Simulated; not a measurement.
Relaxed sheet of LaTeCl:

```
La Te Cl
1.0
     4.48407    0.00000    0.00000
    -2.24204    3.88332    0.00000
     0.00000    0.00000   32.00000
La Te Cl
1 1 1
Cartesian
  0.0000 0.0000 15.9380
  0.0000 2.5889 17.6407
  2.2420 1.2944 14.4213
```

Level of theory: DFT PBE+D3(BJ), scalar-relativistic, plane waves, PAW. Plane waves to 420 eV, a k mesh through Γ of 9×9×1 on the computed 3-atom cell and Gaussian smearing (0.02 eV); no spin polarisation. The sheet is isolated along c (Coulomb cut-off).

Atoms relax at each strain; gaps are the least on the k mesh and, where one was run, the band path; stress is positive in compression. Unstrained, the thickness is 3.219 Å; its gap was read on the k mesh alone and doesn't compare with the rows, so it is left out.

Question: How does it respond to strain along x (y held)?

Answer: 
```tsv
strain (%)	ΔE (meV/cell)	σxx (N/m)	σyy (N/m)	gap	thickness (Å)
-2	6.6	0.59	0.13	2.17 eV	3.273
+2	5.6	-0.53	-0.11	2.39 eV	3.169
+5	34.7	-1.25	-0.30	2.42 eV	3.093
```

Spin-orbit coupling is left out, which matters for the bands of heavy elements. Empty f levels come out too low without a Hubbard U and can form the conduction band's edge or flat bands above it. The sheet is a generated trial structure of the 1T type, which may not exist.

The stresses at ±2 % give C11 = 28 N/m along the strain and C12 = 6 N/m across it. The energy's curvature, (ΔE₊ + ΔE₋)/(ε²·A) with A = 17.41 Å², gives 28 N/m for C11.

Wall-clock times with 3 atoms in the input, where recorded: PBE+D3(BJ) cell relaxation, 21 s; PBE+D3(BJ) relaxation (3 runs), 62 to 73 s each. They ran on 2 threads of Arm Neoverse V2. Launch command: `dft run input.yaml --threads 2 --pin off --max-ram 5632MiB --backend cpu --events-out ev --progress --plain --runs-dir out`. Each time covers all that its run computed. The hosts were shared, and the program was a development build.
